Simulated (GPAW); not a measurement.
# F K-edge XANES of LiF (Griceite, Fm-3m), part 2 of 3

Aim: the dependence of the F K near-edge features of LiF (Griceite, Fm-3m) on volume.

GPAW 26.7.0; X-ray absorption from dipole matrix elements to empty bands, plane-wave PAW PBE.

So far. Step 2 (Ground state of the crystal): The mesh shows a gap of 9.06 eV, so the hole is first treated in a charged cell, without the excited electron.

### Step 4. Spectrum with FCH, F atom 1

The holes are 5.7 Å apart. In GPAW the data set carries the hole's charge, so charge=0 means a charged cell and charge=-1 a neutral one. The excited electron is left out and a uniform background balances the charge. After the field has converged, empty bands are computed with the density fixed and the dipole matrix elements are summed.

The absorber has 6 Li at 2.01 Å (octahedral, site symmetry m-3m).

Input file xas.py:

```python
import numpy as np
from ase import Atoms
from ase.parallel import parprint, paropen
from gpaw import GPAW, PW, FermiDirac, Mixer, MixerDif, setup_paths
from gpaw.test import gen
setup_paths.insert(0, '.')
gen('F', name='fch1s', xcname='PBE', corehole=(1, 0, 1), write_xml=True)
from gpaw.mpi import world
world.barrier()

atoms = Atoms('F8Li8',
    cell=[[0, 4.028, 4.028],
     [4.028, 0, 4.028],
     [4.028, 4.028, 0]],
    scaled_positions=[[0.25, 0.25, 0.25],
     [0.25, 0.25, 0.75],
     [0.25, 0.75, 0.25],
     [0.75, 0.25, 0.25],
     [0.25, 0.75, 0.75],
     [0.75, 0.25, 0.75],
     [0.75, 0.75, 0.25],
     [0.75, 0.75, 0.75],
     [0, 0, 0],
     [0, 0, 0.5],
     [0, 0.5, 0],
     [0.5, 0, 0],
     [0, 0.5, 0.5],
     [0.5, 0, 0.5],
     [0.5, 0.5, 0],
     [0.5, 0.5, 0.5]],
    pbc=True)
atoms.calc = calc = GPAW(legacy_gpaw=True, mode=PW(500, force_complex_dtype=True), xc='PBE', setups={0: 'fch1s'},
    kpts={'size': (4, 4, 4), 'gamma': True}, occupations=FermiDirac(0.02),
    charge=0, mixer=Mixer(0.1, 5, 50), maxiter=150,
    convergence={'density': 0.0001, 'eigenstates': 1e-6}, txt='scf.txt')
energy = atoms.get_potential_energy() + calc.get_reference_energy()
ef = calc.get_fermi_level()
out = dict(energy=energy, fermi=ef, forces=atoms.get_forces().tolist())
parprint(f'all-electron energy {energy:.4f} eV, Fermi level {ef:.4f} eV')
ev = np.array([[calc.get_eigenvalues(k, s) for k in range(len(calc.get_ibz_k_points()))] for s in range(calc.get_number_of_spins())])
out['homo'], out['lumo'], out['counts'] = ev[ev < ef].max(), ev[ev > ef].min(), sorted(set((ev < ef).sum((0, 2)).tolist()))
out['filled'] = (ev[:, 0] < ef).sum(1).tolist()

from ase.units import Ha
from gpaw.xas import dipole_matrix_elements
nb = int(calc.get_number_of_electrons() / 2) + 81
top, nb = nb, nb + 8 + nb // 12
nscf = calc.fixed_density(kpts={'size': (5, 5, 5), 'gamma': True}, nbands=nb,
    convergence={'bands': top, 'eigenstates': 5e-3}, maxiter=60, txt='nscf.txt')
cell = atoms.cell.array
ops = [cell.T @ U.T @ np.linalg.inv(cell.T) for U in nscf.wfs.kd.symmetry.op_scc]
filled = [32]  # bands filled in the ground state, by spin
E = np.arange(-6, 34, 0.1)
fwhm = np.interp(E, [4, 25], [0.9, 3.5])
Y, X, zero, highest = 0, 0, 1e9, 1e9
for spin in range(nscf.get_number_of_spins()):
    wfs = nscf.wfs
    mine = wfs.bd.get_slice()  # this rank's bands
    A = dipole_matrix_elements(wfs.setups[0])
    eps = np.zeros((wfs.kd.nibzkpts, nb))
    d = np.zeros((3, A.shape[1], wfs.kd.nibzkpts, nb), complex)
    for kpt in wfs.kpt_u:
        if kpt.s == spin and 0 in kpt.P_ani:
            eps[kpt.k, mine] = kpt.eps_n * Ha
            d[:, :, kpt.k, mine] = (kpt.weight * wfs.nspins / 2) ** 0.5 * np.inner(A, kpt.P_ani[0])
    world.sum(eps)
    world.sum(d)
    T = np.einsum('amkn,bmkn->abkn', d, d.conj()).real
    T = sum(np.einsum('ai,ijkn,bj->abkn', R, T, R) for R in ops) / len(ops)
    empty = np.ones_like(eps, bool) & (np.arange(nb) >= filled[spin])
    zero, highest = min(zero, eps[empty].min()), min(highest, eps[:, top - 1].min())
    lines = [(eps, T, empty)] if spin == 0 else lines + [(eps, T, empty)]
for eps, T, empty in lines:
    f = np.einsum('aakn->akn', T).reshape(3, -1)
    x = eps.ravel() - zero
    w = np.interp(x, E, fwhm) / 2.35482
    g = np.exp(-0.5 * ((E[:, None] - x) / w) ** 2) / (w * (2 * np.pi) ** 0.5)
    Y = Y + (f * empty.ravel()) @ g.T
    X = X + (f * ~empty.ravel()) @ g.T
out.update(E=E.round(2).tolist(), xas=Y.tolist(), xes=X.tolist(), zero=zero, valid=highest - zero, nk=len(eps), nb=nb)
for i in range(0, len(E), 10):
    parprint(f'{E[i]:7.2f}', *(f'{v:10.3e}' for v in Y[:, i]))
import json
with paropen('out.json', 'w') as f:
    json.dump(out, f)
```

On the command line:

```console
> OMP_NUM_THREADS=1 mpirun -n 4 gpaw python xas.py
```

Numbers of over 12 decimals in the logs are rounded to 6 here.

The program printed:

```text
Input parameters:
  convergence: {density: 0.0001,
                eigenstates: 1e-06}
  kpts: {gamma: True,
         size: (4, 4, 4)}
  maxiter: 150
  mixer: {backend: pulay,
          beta: 0.1,
          method: separate,
          nmaxold: 5,
          weight: 50}
  mode: {ecut: 500.0,
         force_complex_dtype: True,
         name: pw}
  occupations: {fixmagmom: False,
                name: fermi-dirac,
                width: 0.02}
  setups: {0: fch1s}
  xc: PBE

Initialize ...

[... PAW data sets ...]

Reference energy: -22626.904032  # eV

Spin-paired calculation

[... convergence settings ...]
Symmetries present (total): 24
  [... symmetry matrices ...]

64 k-points: 4 x 4 x 4 Monkhorst-Pack grid + [1/8,1/8,1/8]
8 k-points in the irreducible part of the Brillouin zone
       k-points in crystal coordinates                weights
   0:     0.00000000    0.00000000    0.00000000          1/64
   1:     0.25000000    0.25000000    0.00000000          6/64
   2:     0.25000000    0.25000000    0.25000000          8/64
   3:     0.50000000    0.25000000   -0.25000000          6/64
   4:     0.50000000    0.25000000    0.25000000         12/64
   5:     0.50000000    0.50000000    0.00000000          3/64
   6:     0.50000000    0.50000000    0.25000000         24/64
   7:     0.50000000    0.50000000    0.50000000          4/64

Wave functions: Plane wave expansion
  Cutoff energy: 500.000 eV
  Number of coefficients (min, max): 3287, 3341
  Pulay-stress correction: 0.000000 eV/Ang^3 (de/decut=0.000000)
  Using FFTW library
  Wavefunction extrapolation:
    Improved wavefunction reuse through dual PAW basis

Occupation numbers: Fermi-Dirac:
  width: 0.0200  # eV

Eigensolver
   Davidson(niter=2)

Densities:
  Coarse grid: 30*30*30 grid
  Fine grid: 60*60*60 grid
  Total Charge: 1.000000

Density mixing:
  Method: separate
  Backend: pulay
  Linear mixing parameter: 0.1
  old densities: 5
  Width of damping distribution: 1.1
  Damping of long wavelength oscillations: 50

[... Hamiltonian set-up ...]
Number of atoms: 16
Number of atomic orbitals: 64
Number of bands in calculation: 43
Number of valence electrons: 64
Bands to converge: occupied

... initialized

Initializing position-dependent things.

Density initialized from atomic densities
Creating initial wave functions:
  43 bands from LCAO basis set

                          F
                    F
                     F
               F    Li   F
             Li   F

               Li   F
        Li   F    Li
            Li
             Li
       Li

Atomic positions and initial magnetic moments

Positions:
   0 F      2.014000    2.014000    2.014000    ( 0.0000,  0.0000,  0.0000)
   1 F      4.028000    4.028000    2.014000    ( 0.0000,  0.0000,  0.0000)
   2 F      4.028000    2.014000    4.028000    ( 0.0000,  0.0000,  0.0000)
   3 F      2.014000    4.028000    4.028000    ( 0.0000,  0.0000,  0.0000)
   4 F      6.042000    4.028000    4.028000    ( 0.0000,  0.0000,  0.0000)
   5 F      4.028000    6.042000    4.028000    ( 0.0000,  0.0000,  0.0000)
   6 F      4.028000    4.028000    6.042000    ( 0.0000,  0.0000,  0.0000)
[...]
13 Li     2.014000    4.028000    2.014000    ( 0.0000,  0.0000,  0.0000)
  14 Li     2.014000    2.014000    4.028000    ( 0.0000,  0.0000,  0.0000)
  15 Li     4.028000    4.028000    4.028000    ( 0.0000,  0.0000,  0.0000)

Unit cell:
           periodic     x           y           z      points  spacing
  1. axis:    yes    0.000000    4.028000    4.028000    30     0.1550
  2. axis:    yes    4.028000    0.000000    4.028000    30     0.1550
  3. axis:    yes    4.028000    4.028000    0.000000    30     0.1550

  Lengths:   5.696452   5.696452   5.696452
  Angles:   60.000000  60.000000  60.000000

Effective grid spacing dv^(1/3) = 0.1692

iter:   1   -95.197171
iter:   2   -94.500257   -1.66  -1.20
iter:   3   -93.575240   -1.27  -1.25
iter:   4   -93.856846   -1.80  -1.43
iter:   5   -93.729597   -1.55  -1.76
iter:   6   -93.695276   -2.90  -2.21
iter:   7   -93.693222   -3.37  -2.80
iter:   8   -93.692086c  -3.89  -2.87
iter:   9   -93.692455c  -3.57  -3.03
iter:  10   -93.691427c  -4.31  -2.95
iter:  11   -93.691433c  -4.95  -3.71
iter:  12   -93.691419c  -6.06c -3.91
iter:  13   -93.691419c  -7.38c -4.24c

Converged after 13 iterations.

Dipole moment: (-1.435439, -1.435439, -1.435439) |e|*Ang

Energy contributions relative to reference atoms: (reference = -22626.904032)

Kinetic:        +90.368690
Potential:     -106.189057
External:        +0.000000
XC:             -79.847108
Entropy (-ST):   -0.000000
Local:           +1.976056
SIC:             +0.000000
--------------------------
Free energy:    -93.691419
Extrapolated:   -93.691419

Showing only first 2 kpts
 Kpt  Band  Eigenvalues  Occupancy
  0    30     -0.00817    2.00000
  0    31     -0.00817    2.00000
  0    32      7.58852    0.00000
  0    33     10.06106    0.00000

  1    30     -0.11850    2.00000
  1    31     -0.11798    2.00000
  1    32      8.20819    0.00000
[...]
Fermi level: 2.75660

Gap: 7.597 eV
Transition (v -> c):
  (s=0, k=0, n=31, [0.00, 0.00, 0.00]) -> (s=0, k=0, n=32, [0.00, 0.00, 0.00])
No difference between direct/indirect transitions

Forces in eV/Ang:
  0 F     0.00000    0.00000    0.00000
  1 F    -0.00000   -0.00000   -0.00000
  2 F    -0.00000   -0.00000    0.00000
  3 F    -0.00000    0.00000   -0.00000
  4 F     0.00000    0.00000   -0.00000
  5 F    -0.00000    0.00000    0.00000
  6 F     0.00000   -0.00000    0.00000
[...]
13 Li   -0.00000    1.78716   -0.00000
 14 Li   -0.00000    0.00000    1.78716
 15 Li   -0.00000    0.00000   -0.00000
Scalar-relativistic atomic PBE calculation for F (Fluorine, Z=9)
Core hole in 1s state (1s occupation: 1.0)
300 radial gridpoints.
|------------------------------------------------|
|------------------------------------------------|
[... the atom generator's iteration count ...]

Energy contributions:
-------------------------
Kinetic:      +73.588488
XC:            -7.935782
Potential:   -139.373169
-------------------------
Total:        -73.720463

state      eigenvalue         ekin         rmax
-----------------------------------------------
1s^1.0 :   -27.692732    39.310127        0.112
2s^2.0 :    -1.892673     5.152084        0.708
2p^5.0 :    -1.207400     4.794839        0.607
-----------------------------------------------
(units: Bohr and Hartree)

Generating PAW setup
Kinetic energy of the core from tauc = 39.350845
Cutoffs:
rc(s)=1.200
rc(p)=1.200
rc(d)=1.200
rc(vbar)=1.080
rc(comp)=1.200
rc(nct)=1.200

Kinetic energy of the core states: 39.310127
Charge: 1.0
Core electrons: 1.0
Valence electrons: 7.0
Pseudo-core charge: 0.000097
Shape function alpha=6.944
Pseudo-electron charge 5.400158
state    eigenvalue         norm
--------------------------------
2s(2) :    -1.892673     1.038845
*s    :    -0.892673
2p(5) :    -1.207400     0.664474
*p    :    -0.207400
*d    :     0.000000
--------------------------------

Diagonalizing with gridspacing h=0.050

state   all-electron     PAW
-------------------------------
2s:      -1.892673    -1.894840
2p:      -1.207400    -1.210195
*d:                   -0.059772
*f:                   -0.013415
-------------------------------
all-electron energy -22720.5955 eV, Fermi level 2.7566 eV
[...]
31.00  2.061e-05  2.061e-05  2.061e-05
  32.00  1.387e-05  1.387e-05  1.387e-05
  33.00  1.516e-05  1.516e-05  1.516e-05
```

Wall time 24 s (4 MPI ranks of Intel Xeon Platinum 8488C (Sapphire Rapids), shared host); peak memory 0.27 GiB.

The F K spectrum, F atom 1, full core hole (charged cell) (energy from the lowest empty level; intensity scaled to a mean of 1 over the first 20 eV):

```tsv
E (eV)	intensity
-2.0	0.00
-1.5	0.00
-1.0	0.00
-0.5	0.00
0.0	0.02
0.5	0.10
1.0	0.18
1.5	0.22
2.0	0.64
2.5	1.89
3.0	2.62
3.5	2.67
4.0	2.71
4.5	2.72
5.0	2.70
5.5	3.08
6.0	2.78
6.5	2.25
7.0	1.83
7.5	1.34
8.0	1.04
8.5	0.88
9.0	0.72
9.5	0.67
10.0	0.83
10.5	1.14
11.0	1.35
11.5	1.22
12.0	0.85
12.5	0.51
13.0	0.32
13.5	0.24
14.0	0.21
14.5	0.19
15.0	0.19
15.5	0.18
16.0	0.17
16.5	0.16
17.0	0.15
17.5	0.15
18.0	0.16
18.5	0.18
19.0	0.20
19.5	0.25
20.0	0.31
20.5	0.40
21.0	0.49
21.5	0.59
22.0	0.68
22.5	0.76
23.0	0.83
23.5	0.92
24.0	1.04
24.5	1.21
25.0	1.42
25.5	1.66
26.0	1.90
26.5	2.10
27.0	2.22
27.5	2.23
28.0	2.14
28.5	1.95
29.0	1.69
29.5	1.40
```

Main maxima below 24 eV (height): 4.3 eV (2.77), 5.6 eV (3.09) and 11.1 eV (1.35). A K edge sees empty p states on the absorber.

The hole costs E(hole) − E(ground) = 689.74 eV, and the lowest empty level of the hole cell on the spectrum's mesh lies at 7.59 eV, which puts the zero at 697.33 eV. One term is added: -9.97 eV, since the hole is spin-paired here and a spin-polarised one costs that much less in the free atom (computed apart). The photon energy is then 687.36 eV. The functional and the charged cell's background leave an error of a few eV in such absolute values.

### Step 5. Supercell without a hole, the energy reference

The cell changes for the next run, so it gets a reference energy of its own.

The cell differs from the one that the last finished run ended in (a 5.696 → 5.580 Å, b 5.696 → 5.580 Å, c 5.696 → 5.580 Å).

Input file scf.py:

```python
import numpy as np
from ase import Atoms
from ase.parallel import parprint, paropen
from gpaw import GPAW, PW, FermiDirac, Mixer, MixerDif, setup_paths
from gpaw.test import gen
setup_paths.insert(0, '.')
gen('F', name='nch1s', xcname='PBE', corehole=(1, 0, 0), write_xml=True)
from gpaw.mpi import world
world.barrier()

atoms = Atoms('F8Li8',
    cell=[[0, 3.94577285, 3.94577285],
     [3.94577285, 0, 3.94577285],
     [3.94577285, 3.94577285, 0]],
    scaled_positions=[[0.25, 0.25, 0.25],
     [0.25, 0.25, 0.75],
     [0.25, 0.75, 0.25],
     [0.75, 0.25, 0.25],
     [0.25, 0.75, 0.75],
     [0.75, 0.25, 0.75],
     [0.75, 0.75, 0.25],
     [0.75, 0.75, 0.75],
     [0, 0, 0],
     [0, 0, 0.5],
     [0, 0.5, 0],
     [0.5, 0, 0],
     [0, 0.5, 0.5],
     [0.5, 0, 0.5],
     [0.5, 0.5, 0],
     [0.5, 0.5, 0.5]],
    pbc=True)
atoms.calc = calc = GPAW(legacy_gpaw=True, mode=PW(500, force_complex_dtype=True), xc='PBE', setups={0: 'nch1s'},
    kpts={'size': (4, 4, 4), 'gamma': True}, occupations=FermiDirac(0.02),
    charge=0, mixer=Mixer(0.1, 5, 50), maxiter=150,
    convergence={'density': 0.0001, 'eigenstates': 1e-6}, txt='scf.txt')
energy = atoms.get_potential_energy() + calc.get_reference_energy()
ef = calc.get_fermi_level()
out = dict(energy=energy, fermi=ef, forces=atoms.get_forces().tolist())
parprint(f'all-electron energy {energy:.4f} eV, Fermi level {ef:.4f} eV')
ev = np.array([[calc.get_eigenvalues(k, s) for k in range(len(calc.get_ibz_k_points()))] for s in range(calc.get_number_of_spins())])
out['homo'], out['lumo'], out['counts'] = ev[ev < ef].max(), ev[ev > ef].min(), sorted(set((ev < ef).sum((0, 2)).tolist()))
out['filled'] = (ev[:, 0] < ef).sum(1).tolist()
import json
with paropen('out.json', 'w') as f:
    json.dump(out, f)
```

On the command line:

```console
> OMP_NUM_THREADS=1 mpirun -n 4 gpaw python scf.py
```

The program printed:

```text
Input parameters:
  convergence: {density: 0.0001,
                eigenstates: 1e-06}
  kpts: {gamma: True,
         size: (4, 4, 4)}
  maxiter: 150
  mixer: {backend: pulay,
          beta: 0.1,
          method: separate,
          nmaxold: 5,
          weight: 50}
  mode: {ecut: 500.0,
         force_complex_dtype: True,
         name: pw}
  occupations: {fixmagmom: False,
                name: fermi-dirac,
[...]
--------------------------------
2s(2) :    -1.098729     1.064204
*s    :    -0.098729
2p(5) :    -0.408283     0.779362
*p    :     0.591717
*d    :     0.000000
--------------------------------

Diagonalizing with gridspacing h=0.050

state   all-electron     PAW
-------------------------------
2s:      -1.098729    -1.100423
2p:      -0.408283    -0.410405
*d:                    0.052031
*f:                    0.079032
-------------------------------
all-electron energy -23410.0122 eV, Fermi level 3.4045 eV
[key lines of the parts left out:]
Converged after 10 iterations.
Dipole moment: (-0.000015, -0.000015, -0.000015) |e|*Ang
Free energy:    -75.063168
Fermi level: 3.40452
```

Wall time 9.9 s (4 MPI ranks); peak memory 0.26 GiB.

Reference energy: -23410.012 eV with the cores included.

### Step 6. Spectrum with FCH, F atom 1

Shorter bonds are expected to push antibonding states and scattering resonances up, and longer ones down; the cell is scaled to test that.

Changed against the first core-hole run: volume scale from 1 to 0.94.

Changes to xas.py since step 4:

```diff
@@ -11,5 +11,5 @@
 atoms = Atoms('F8Li8',
-    cell=[[0, 4.028, 4.028],
-     [4.028, 0, 4.028],
-     [4.028, 4.028, 0]],
+    cell=[[0, 3.94577285, 3.94577285],
+     [3.94577285, 0, 3.94577285],
+     [3.94577285, 3.94577285, 0]],
     scaled_positions=[[0.25, 0.25, 0.25],
@@ -45,3 +45,3 @@
 from gpaw.xas import dipole_matrix_elements
-nb = int(calc.get_number_of_electrons() / 2) + 81
+nb = int(calc.get_number_of_electrons() / 2) + 76
 top, nb = nb, nb + 8 + nb // 12
```

On the command line:

```console
> OMP_NUM_THREADS=1 mpirun -n 4 gpaw python xas.py
```

The program printed:

```text
Input parameters:
  convergence: {density: 0.0001,
                eigenstates: 1e-06}
  kpts: {gamma: True,
         size: (4, 4, 4)}
  maxiter: 150
  mixer: {backend: pulay,
          beta: 0.1,
          method: separate,
          nmaxold: 5,
          weight: 50}
  mode: {ecut: 500.0,
         force_complex_dtype: True,
         name: pw}
  occupations: {fixmagmom: False,
                name: fermi-dirac,
[...]
*p    :    -0.207400
*d    :     0.000000
--------------------------------

Diagonalizing with gridspacing h=0.050

state   all-electron     PAW
-------------------------------
2s:      -1.892673    -1.894840
2p:      -1.207400    -1.210195
*d:                   -0.059772
*f:                   -0.013415
-------------------------------
all-electron energy -22720.6436 eV, Fermi level 3.3751 eV
[...]
32.00  2.031e-05  2.031e-05  2.031e-05
  33.00  1.318e-05  1.318e-05  1.318e-05
[key lines of the parts left out:]
Converged after 13 iterations.
Dipole moment: (-1.390465, -1.390465, -1.390465) |e|*Ang
Free energy:    -93.739538
Fermi level: 3.37511
```

Run time: 24 s. Hardware: 4 MPI ranks; peak memory 0.27 GiB.

```tsv
E (eV)	first run	this run
-2.0	0.00	0.00
-1.0	0.00	0.00
0.0	0.02	0.02
1.0	0.18	0.19
2.0	0.64	0.60
3.0	2.62	2.66
4.0	2.71	2.64
5.0	2.70	2.59
6.0	2.78	2.96
7.0	1.83	1.81
8.0	1.04	0.97
9.0	0.72	0.72
10.0	0.83	0.73
11.0	1.35	1.31
12.0	0.85	1.04
13.0	0.32	0.40
14.0	0.21	0.22
15.0	0.19	0.19
16.0	0.17	0.18
17.0	0.15	0.16
18.0	0.16	0.15
19.0	0.20	0.17
20.0	0.31	0.23
21.0	0.49	0.36
22.0	0.68	0.52
23.0	0.83	0.66
24.0	1.04	0.77
25.0	1.42	0.98
26.0	1.90	1.38
27.0	2.22	1.87
28.0	2.14	2.18
29.0	1.69	2.09
```

The scaled spectrum changes by 7 % r.m.s. The highest intensity below 16 eV goes from 5.6 eV (3.09) to 5.7 eV (3.16).

The photon energy of the zero moves by +0.51 eV.

### Step 7. Reference energy of the supercell

The cell changes for the next run, so it gets a reference energy of its own.

The cell differs from the one that the last finished run ended in (a 5.580 → 5.639 Å, b 5.580 → 5.639 Å, c 5.580 → 5.639 Å).

Changes to scf.py since step 5:

```diff
@@ -11,5 +11,5 @@
 atoms = Atoms('F8Li8',
-    cell=[[0, 3.94577285, 3.94577285],
-     [3.94577285, 0, 3.94577285],
-     [3.94577285, 3.94577285, 0]],
+    cell=[[0, 3.98731035, 3.98731035],
+     [3.98731035, 0, 3.98731035],
+     [3.98731035, 3.98731035, 0]],
     scaled_positions=[[0.25, 0.25, 0.25],
```

On the command line:

```console
> OMP_NUM_THREADS=1 mpirun -n 4 gpaw python scf.py
```

The program printed:

```text
Input parameters:
  convergence: {density: 0.0001,
                eigenstates: 1e-06}
  kpts: {gamma: True,
         size: (4, 4, 4)}
  maxiter: 150
  mixer: {backend: pulay,
          beta: 0.1,
          method: separate,
          nmaxold: 5,
          weight: 50}
  mode: {ecut: 500.0,
         force_complex_dtype: True,
         name: pw}
  occupations: {fixmagmom: False,
                name: fermi-dirac,
[...]
--------------------------------
2s(2) :    -1.098729     1.064204
*s    :    -0.098729
2p(5) :    -0.408283     0.779362
*p    :     0.591717
*d    :     0.000000
--------------------------------

Diagonalizing with gridspacing h=0.050

state   all-electron     PAW
-------------------------------
2s:      -1.098729    -1.100423
2p:      -0.408283    -0.410405
*d:                    0.052031
*f:                    0.079032
-------------------------------
all-electron energy -23410.2024 eV, Fermi level 3.0481 eV
[key lines of the parts left out:]
Converged after 10 iterations.
Dipole moment: (-0.000012, -0.000012, -0.000012) |e|*Ang
Free energy:    -75.253422
Fermi level: 3.04815
```

The job ended after 9.6 s (4 MPI ranks; peak memory 0.26 GiB; 37 s of CPU time).

Reference energy: -23410.202 eV with the cores included.

(Part 2 of 3 ends here.)

[Banner, clock and machine lines of the logs are left out without a mark of their own.]

[Logs are printed without paths, hosts, clocks, repeated set-up lines and the standing remarks that a program may print on its own settings, such as how far it seeks lower states.]

[Hosts, paths, dates, database ids (printed as entryN), source tags and the programs' standing remarks are cut or masked in the printed files.]

[Lists of maxima count a maximum above −3 eV only where it reaches 4 % of the highest in the window and stands out from its surroundings by 2 % of it (1.5 % where it reaches 55 %); shoulders and weaker maxima are passed over, and of the rest the first, up to two pre-edge ones and the few strongest are named.]
